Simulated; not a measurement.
## Guessed and relaxed cells of Ga3BAs4

The guess for Ga3BAs4 was proposed by analogy with related compounds (Pmn2_1, No. 31). Its size is a guess.

POSCAR.start

```
Ga B As
1.0
     7.53000    0.00000    0.00000
     0.00000    6.52000    0.00000
     0.00000    0.00000    6.15000
Ga B As
6 2 8
Direct
  0.75000 0.66700 0.50000
  0.25000 0.66700 0.50000
  0.50000 0.83300 0.00000
  0.00000 0.16700 0.50000
  0.25000 0.33300 0.00000
  0.75000 0.33300 0.00000
  0.00000 0.83300 0.00000
  0.50000 0.16700 0.50000
  0.50000 0.83300 0.37500
  0.00000 0.83300 0.36000
  0.25000 0.66700 0.87500
  0.75000 0.66700 0.87500
  0.50000 0.16700 0.86000
  0.75000 0.33300 0.37500
  0.25000 0.33300 0.37500
  0.00000 0.16700 0.87500
```

The calculation used DFT PBE, scalar-relativistic, plane waves, PAW. Cutoff 420 eV, Gaussian smearing, Γ-centred meshes. Cell and atoms relax first on a coarse mesh, the cell is then made exact in the group found at 0.06 to 0.08 Å, and last on a converged mesh; the steps can't lower the symmetry of their start. No spin polarisation.

POSCAR.end

```
Ga B As
1.0
     7.75363    0.00000    0.00000
     0.00000    6.71148    0.00000
     0.00000    0.00000    6.40254
Ga B As
6 2 8
Direct
  0.74761 0.67331 0.49976
  0.25239 0.67331 0.49976
  0.50000 0.84699 0.99827
  0.00000 0.15301 0.49827
  0.24761 0.32669 0.99976
  0.75239 0.32669 0.99976
  0.00000 0.82808 0.99742
  0.50000 0.17192 0.49742
  0.50000 0.87703 0.38698
  0.00000 0.82155 0.32888
  0.22303 0.67945 0.88697
  0.77697 0.67945 0.88697
  0.50000 0.17845 0.82888
  0.72303 0.32055 0.38697
  0.27697 0.32055 0.38697
  0.00000 0.12297 0.88698
```

The symmetry stays Pmn2_1 (No. 31). The volume per atom grows by 10.3 %, from 18.9 to 20.8 Å³. The shortest distance goes from 2.21 Å (B–As) to 2.10 Å (B–As).

```
Volume per atom                           : 20.82 Å³
Density                                   : 5.18 g/cm³
Energy over the elements                  : −0.200 eV/atom
Gap on the 6×6×6 mesh of the 16-atom cell : 0.59 eV
```

Formation energies are uncorrected and refer to the elements' standard structures at the same level. Whether it is stable depends on the other phases of the system, which aren't compared here.

The last run used Gaussian smearing of 0.02 eV. Kohn–Sham gaps at this level usually fall short of measured ones. The reference form of As is held partly by dispersion forces, which this level lacks. A structure relaxed within its symmetry needn't be a true minimum.

Cost: of two of the runs behind this (PBE cell relaxation; inputs of 16 atoms), the shorter needed 1.9 min of wall time and the longer 13 min, on one thread of Intel Xeon 6975P-C (Granite Rapids). Launch command: `dft run input.yaml --threads 1 --pin off --max-ram 2560MiB --backend cpu --events-out ev --progress --plain --runs-dir out`. The hosts were shared with other jobs. The program was a development build.
